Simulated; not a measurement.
Sb (puckered monolayer), relaxed with r2SCAN. The sheet's in-plane cell has a = 5.129 Å, b = 4.240 Å (γ = 90.0°), and its outermost atoms lie 2.78 Å apart along the normal. Sb is surrounded by 3 Sb at 2.84–2.88 Å.

```cif
data_structure
_symmetry_space_group_name_H-M 'P 1'
_symmetry_Int_Tables_number 1
_cell_length_a 5.1294
_cell_length_b 4.2401
_cell_length_c 29.0217
_cell_angle_alpha 90.000
_cell_angle_beta 90.000
_cell_angle_gamma 90.000
_cell_volume 631.20
loop_
_atom_site_label
_atom_site_type_symbol
_atom_site_fract_x
_atom_site_fract_y
_atom_site_fract_z
_atom_site_occupancy
Sb1 Sb 0.05942 0.00000 0.37522 1
Sb2 Sb 0.44058 0.50000 0.37522 1
Sb3 Sb 0.55942 0.50000 0.27947 1
Sb4 Sb 0.94058 0.00000 0.27947 1
```
Two periodic directions, a and b.

5 runs of the program on this cell differ in the functional (and in the settings that go with it). Levels are in eV from each run's valence top; v1 is the last filled band, c1 the first empty one.

Run A, mean stress -0.4 N/m (compression positive):
```tsv
point	v5	v3	v1	c1	c2	c3
Γ	-3.78	-1.94	-0.42	0.76	2.08	2.54
X	-2.82	-1.87	-0.68	1.35	1.35	2.35
S	-4.77	-3.86	-1.84	2.51	2.51	4.43
```

Run B, mean stress -0.4 N/m (compression positive):
```tsv
point	v5	v3	v1	c1	c2	c3
Γ	-4.01	-2.13	-0.57	1.27	2.59	3.07
X	-3.02	-2.03	-0.78	1.81	1.81	2.86
S	-5.01	-4.07	-2.03	3.03	3.03	4.99
```

Run C, mean stress 0.0 N/m (compression positive):
```tsv
point	v5	v3	v1	c1	c2	c3
Γ	-3.50	-1.79	-0.35	0.53	1.90	2.22
X	-2.64	-1.77	-0.66	1.19	1.19	2.05
S	-4.44	-3.63	-1.71	2.24	2.24	4.03
```

Run D, mean stress -0.7 N/m (compression positive):
```tsv
point	v5	v3	v1	c1	c2	c3
Γ	-4.06	-2.14	-0.55	1.38	2.78	3.21
X	-3.07	-2.06	-0.75	1.97	1.97	2.98
S	-5.08	-4.13	-2.06	3.19	3.19	5.18
```

Run E, mean stress -1.5 N/m (compression positive):
```tsv
point	v5	v3	v1	c1	c2	c3
Γ	-3.37	-1.74	-0.33	0.34	1.64	1.98
X	-2.53	-1.65	-0.73	0.94	0.94	1.86
S	-4.30	-3.48	-1.61	1.98	1.98	3.72
```

Question: Match the runs to LDA, r2SCAN, HSE06, PBE0, r2SCAN0.

Answer: A is HSE06, B is PBE0, C is r2SCAN, D is r2SCAN0, E is LDA. In order of the gap: LDA 0.31, r2SCAN 0.53, HSE06 0.76, PBE0 1.15, r2SCAN0 1.35 eV. The stress vanishes for r2SCAN, which relaxed the cell.

(Calculated; spin-unpolarised; the phase may be known or hypothetical.)

Spin-orbit coupling is left out, which matters wherever the heavy atoms make up the band edges.

The stress of a hybrid is loosely converged in these runs.

The meshes of the hybrids are coarse, so their gaps aren't converged to the digits shown.

Timing: 8 timed runs behind this (inputs of 4 atoms) took 11 to 62 s of wall time each (median 41 s), on 2 threads of AMD EPYC 7R13 (Zen 3), plus one NVIDIA H100 GPU for 5 of the runs. Among them: LDA single point, 11 s on 2 threads; PBE band structure, 16 s on 2 threads; r2SCAN relaxation, 40 s on one NVIDIA H100 GPU, with 2 threads; PBE relaxation, 42 s on one NVIDIA H100 GPU, with 2 threads; HSE06 single point, 60 s on one NVIDIA H100 GPU, with 2 threads; r2SCAN0 single point, 62 s on one NVIDIA H100 GPU, with 2 threads. This isn't a like-for-like benchmark. The hosts were shared, and the program was a development build.
